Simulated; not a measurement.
Computed with DFT PBE, scalar-relativistic, plane waves, PAW. All cells share a 420 eV cutoff and Γ-centred k meshes spaced at most about 0.3 Å⁻¹ (about 0.25 or finer for metals, 2π included). No spin polarisation.

Each guess is relaxed in cell and atoms at zero pressure, on a coarse mesh first where it starts far from rest and then on a converged one. The steps can't lower the symmetry of the start, but it can rise. Energies are static (0 K, no zero-point motion).

Two unrelaxed guesses for Sc2AlN3:

A.

```
CELL_PARAMETERS angstrom
3.59127 0.00000 0.00000
-1.79563 3.11013 0.00000
0.00000 0.00000 8.54307
ATOMIC_POSITIONS crystal
Sc 0.00000 0.00000 0.74922
Sc 0.00000 0.00000 0.25078
Al 0.33333 0.66667 0.50000
N 0.33333 0.66667 0.00000
N 0.66667 0.33333 0.50000
N 0.66667 0.33333 0.00000
```

B.

```
CELL_PARAMETERS angstrom
3.42318 0.00000 0.00000
-1.71159 2.96456 0.00000
0.00000 0.00000 16.43257
ATOMIC_POSITIONS crystal
Sc 0.33333 0.66667 0.33333
Sc 0.33333 0.66667 0.66667
Sc 0.66667 0.33333 0.16667
Sc 0.66667 0.33333 0.83333
Al 0.33333 0.66667 0.00000
Al 0.66667 0.33333 0.50000
N 0.33333 0.66667 0.12833
N 0.33333 0.66667 0.46167
N 0.33333 0.66667 0.79500
N 0.66667 0.33333 0.29500
N 0.66667 0.33333 0.62833
N 0.66667 0.33333 0.96167
```

Question: Where do they end, and which end is lower?

Answer: B ends lower, by 1.41 eV/atom. A: P-6m2 at 15.9 Å³/atom → P-6m2 at 12.5 Å³/atom; B: P6_3mc at 13.9 Å³/atom → P6_3mc at 13.1 Å³/atom. Counting N atoms around Al and Sc (those within 1.25 times the shortest such distance or 1.15 times the sum of covalent radii), the end of A has Sc 6, Al 3 and the end of B has Sc 4, Al 4. End of A. Conventional cell: a = 3.350 Å, c = 7.726 Å. Around Sc lie 6 N at 2.35 Å, 1 Sc at 2.66 Å, 3 N at 3.19 Å and 3 Al at 3.19 Å; Al is surrounded by 3 N at 1.93 Å and 6 Sc at 3.19 Å; N on its first site has 3 N at 1.93 Å and 6 Sc at 2.35 Å; 2 more sites not described. End of B. Conventional cell: a = 3.439 Å, c = 15.336 Å. Around Sc on its first site lie 4 N at 2.07–2.16 Å; around Al lie 1 N at 1.89 Å, 3 N at 2.03 Å, 6 Sc at 3.10–3.25 Å and 1 N at 3.14 Å; around N on its first site lie 1 Al at 1.89 Å and 3 Sc at 2.05 Å; 3 more sites not described.

Ends held by symmetry can be saddle points. Neither end is the lowest form computed: that has Sc and Al ordered on rock salt sites, space group P-3m1 (No. 164) and lies 104 meV/atom below the better end. Some structure types and database cells were kept out of the candidates from the start, so a known form may be missing.
